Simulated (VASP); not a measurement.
# CH₂O: screened Coulomb integrals of an active space by constrained RPA

CH₂O, molecule in box, 4 atoms in the cell.

| Functional | Screened Coulomb integral, mean over all pairs of target states (eV) | Bare Coulomb integral, mean over all pairs (eV) | Screened exchange between different states, mean (eV) | Bare exchange between different states, mean (eV) | Time (s) |
|---|---|---|---|---|---|
| LDA | 9.62 | 12.83 | 0.31 | 0.34 | 62 |
| PBE | 9.62 | 12.81 | 0.30 | 0.34 | 67 |
| r2SCAN | 9.88 | 12.86 | 0.31 | 0.34 | 137 |
| PBE0 | 9.79 | 12.35 | 0.29 | 0.33 | 76 |
| HSE06 | 9.68 | 12.37 | 0.29 | 0.33 | 94 |

Limits: the molecule sits in a small periodic box, whose images bear on all the integrals, and no larger one was tried.

## Input of the first row

INCAR.step1:
```
SYSTEM = H2CO
ENCUT    = 420            ! plane-wave cutoff, eV
PREC     = Accurate       ! precision mode
ISMEAR   = -1             ! smearing method
SIGMA    = 0.02           ! smearing width, eV
LASPH    = .TRUE.         ! aspherical terms in the spheres
EDIFF    = 1E-7           ! SCF threshold, eV
GGA      = CA             ! functional
ALGO     = Normal         ! electronic algorithm
NELM     = 150            ! most SCF steps
LWAVE    = .TRUE.         ! write WAVECAR
LCHARG   = .FALSE.        ! write CHGCAR
```

INCAR.step2, as INCAR.step1 but for:
```
- ALGO = Normal
- NELM = 150
+ ALGO = Exact
+ NELM = 1
+ NBANDS = 126
+ LOPTICS = .TRUE.
```

INCAR.step3:
```
SYSTEM = H2CO
ENCUT    = 420            ! plane-wave cutoff, eV
PREC     = Accurate       ! precision mode
ISMEAR   = -1             ! smearing method
SIGMA    = 0.02           ! smearing width, eV
LASPH    = .TRUE.         ! aspherical terms in the spheres
GGA      = CA             ! functional
ALGO     = CRPA           ! electronic algorithm
NBANDS   = 128            ! bands
ENCUTGW  = 90             ! cutoff of the response function
PRECFOCK = Fast         
LOCALIZED_BASIS= BLOCH        
LWAVE    = .FALSE.        ! write WAVECAR
LCHARG   = .FALSE.        ! write CHGCAR
NCRPA_BANDS= 6 7          
NTARGET_STATES= 6 7           
```

KPOINTS:
```
k-points
0
Gamma
  1 1 1
```

POSCAR:
```
H2CO
1.0
    6.2400000000      0.0000000000      0.0000000000
    0.0000000000      6.6600000000      0.0000000000
    0.0000000000      0.0000000000      6.5900000000
C O H
1 1 2
Direct
    0.4877564000      0.5403753800      0.4986798200
    0.5991025600      0.6224474400      0.6207739000
    0.4008974400      0.6247447400      0.3792261000
    0.4650801300      0.3752552600      0.4980424900
```

Commands (each step's output is kept before the next begins):
```
cat potpaw_LDA.64/C_GW/POTCAR potpaw_LDA.64/O_GW/POTCAR potpaw_LDA.64/H_GW/POTCAR > POTCAR
cp INCAR.step1 INCAR
mpirun -np 4 vasp_std > vasp.out
cp INCAR.step2 INCAR
mpirun -np 4 vasp_std > vasp.out
cp INCAR.step3 INCAR
mpirun -np 4 vasp_std > vasp.out
```

Changes of the last row against the first:
```
(all steps)
- GGA = CA
+ GGA = PE
+ LHFCALC = True
+ HFSCREEN = 0.2
- cat potpaw_LDA.64/C_GW/POTCAR potpaw_LDA.64/O_GW/POTCAR potpaw_LDA.64/H_GW/POTCAR > POTCAR
+ cat potpaw_PBE.64/C_GW/POTCAR potpaw_PBE.64/O_GW/POTCAR potpaw_PBE.64/H_GW/POTCAR > POTCAR
```

VASP 6.6.1 took 62 s on 4 cores (Intel Xeon 6975P-C (Granite Rapids)), a shared host.
